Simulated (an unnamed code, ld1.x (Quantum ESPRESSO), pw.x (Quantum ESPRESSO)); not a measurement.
hafnium (Hf): does the TM potential hold in the solid?

Hf (Z = 72), norm-conserving Troullier–Martins (Kleinman–Bylander form), made with ld1.x (Quantum ESPRESSO) 7.5 (PBEsol, scalar-relativistic). Core [Xe] 4f14, reference 5d2 6s2 6p0. Waves: 6p (bound, empty): rc 3.80 bohr; 5d (bound): rc 2.55 bohr; 5f channel at -0.15 Ry: rc 3.20 bohr; 6s (bound): rc 3.05 bohr. Local part: the s channel. Core correction: none.

Atomic tests: cutoffs needed: 21 Ry and 30 Ry (the cutoffs (Ry, on a coarse ladder) from which the occupation-weighted sum of valence levels, in a spherical-Bessel basis at the reference potential, stays within 10 and 1 mRy of its value at 400 Ry); ghost test: no extra level below or beside the all-electron valence levels (p, d, f, s tested) (spherical-Bessel basis up to 400 Ry, 20 bohr box); largest excitation error: +79 meV (all-electron minus pseudo) for 5d1 6s0 6p0, out of 7 test configurations.

Crystal test: bcc Hf in pw.x 7.5, no spin, 13³ k-points, Fermi–Dirac smearing 0.01 Ry, cutoffs 40/160 Ry. The reference is all-electron LAPW (unnamed code) with the same functional, mesh and smearing; V0 and B0 come from Birch–Murnaghan fits to the pressures at five volumes. Errors are pseudo minus all-electron; Δ is the rms difference of the E(V) curves that follow from these fits, minima aligned, over ±6 % about the mean V0. Mesh and smearing are coarse, so the numbers serve the comparison and aren't converged zero-temperature values; the lattice is a test structure that the element need not adopt.

All-electron: a0 = 3.497 Å (V0 = 21.39 Å³/atom), B0 = 103.7 GPa.

How far does the potential miss the all-electron equation of state?

mean pressure error (GPa): +1.20; a0 (Å): 3.512; a0 error (%): +0.41; B0 error (%): -6.2; Δ (meV/atom): 5.8. The largest radius (3.80 bohr) exceeds half the bond length (2.86 bohr), so the spheres overlap, which is one possible source of error among others.

```
V (Å³/atom)  P all-electron (GPa)  P pseudo (GPa)
     20.302                  5.88            6.90
     20.836                  2.84            3.98
     21.370                  0.10            1.32
     21.904                 -2.37           -1.09
     22.439                 -4.60           -3.27
```

At the middle volume, how do free energy and pressure move when the wave cutoff is lowered (ecutrho kept at four times it)?

| cutoff (Ry) | shift of F (meV/atom) | shift of P (GPa) |
| --- | --- | --- |
| 18 | +331.3 | -10.14 |
| 24 | +18.4 | -1.12 |
| 32 | +1.0 | +0.04 |

The run at the middle volume (84 k-points, 6 iterations) took about 3.8 s on one core of a shared host (Neoverse-V2, 48 threads, 185 GiB, load 26).
